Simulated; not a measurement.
**Does the screen's order of Sc3PIr4 cells survive refinement?**

All numbers below come from DFT PBE, scalar-relativistic, plane waves, PAW. The screen uses 420 eV, coarse Γ-centred meshes (up to 0.6 Å⁻¹ on the start cell), Gaussian smearing of 0.2 eV, tolerances of 0.08 eV/Å and 0.8 GPa and 16 steps at most, with the symmetry of each start kept. No spin polarisation. Energies are free energies per atom, good to about 0.1 eV/atom between metallic cells, end volumes are rough, and groups of ends are read at 0.1 Å.

The best distinct ends for Sc3PIr4, in the order of the screen (coordination counts Ir or Sc atoms around P (for each partner element, those within 1.25 times its shortest distance or 1.15 times the sum of covalent radii, where it is the nearest in units of that sum or under 1.3; a plus sign parts groups by distance over the sum of covalent radii)):

```
cell    form                       sites  coordination  k mesh  V (Å³/atom)  ΔF (meV/atom)
   1  P4/mmm  Sc 2g, 1b; P 1a; Ir 2h, 2h          P 10   5×5×2         16.0              0
   2   I-43m          Sc 6b; P 2a; Ir 8c         P 4+6   4×4×4         16.2             61
   3  I4/mmm      Sc 4d, 2b; P 2a; Ir 8h         P 4+2   4×4×4         17.4            191
```

Each was then relaxed again at the same cutoff on a converged mesh (about 0.25 Å⁻¹ or finer for metals, 0.3 Å⁻¹ for insulators) with narrower smearing and tight tolerances.

Question: Does the order hold, and how far do the energies move?

Answer: The order holds; relative to cell 1, the largest shift is 45 meV/atom, for cell 3.

```
cell   k mesh  smearing (eV)  V (Å³/atom)  ΔE (meV/atom)  shift from the screen (meV/atom)  gap on mesh (eV)
   1  10×10×4           0.10         16.1              0                                 0              0.00
   2    8×8×8           0.10         16.3             26                               -35              0.00
   3    8×8×8           0.10         17.4            146                               -45              0.00
```

Energies count from cell 1; meshes are those of each computed cell. The screen's values are free energies at wide smearing, which favour metallic cells; the refined ones are extrapolated to zero smearing.

For metals, differences of a few meV/atom aren't resolved. These runs have no spin–orbit coupling, which can matter for Ir. Trial moments fell under 0.15 μB along the way in P4/mmm, I-43m and I4/mmm; another start might hold them. Some candidate types were left out of the draw beforehand, so a known form may be missing.

Wall-clock times with 8 atoms in the input, where recorded: PBE single point (3 runs), 36 to 75 s each; PBE cell relaxation (6 runs), 87 s to 5.9 min each. They ran on one thread of Intel Xeon at 2.5 GHz (Skylake/Cascade Lake). Launch command: `dft run input.yaml --threads 1 --pin off --max-ram 2560MiB --backend cpu --events-out ev --progress --plain --runs-dir out`. This isn't a like-for-like benchmark. The hosts were shared with other jobs. The program was a development build.
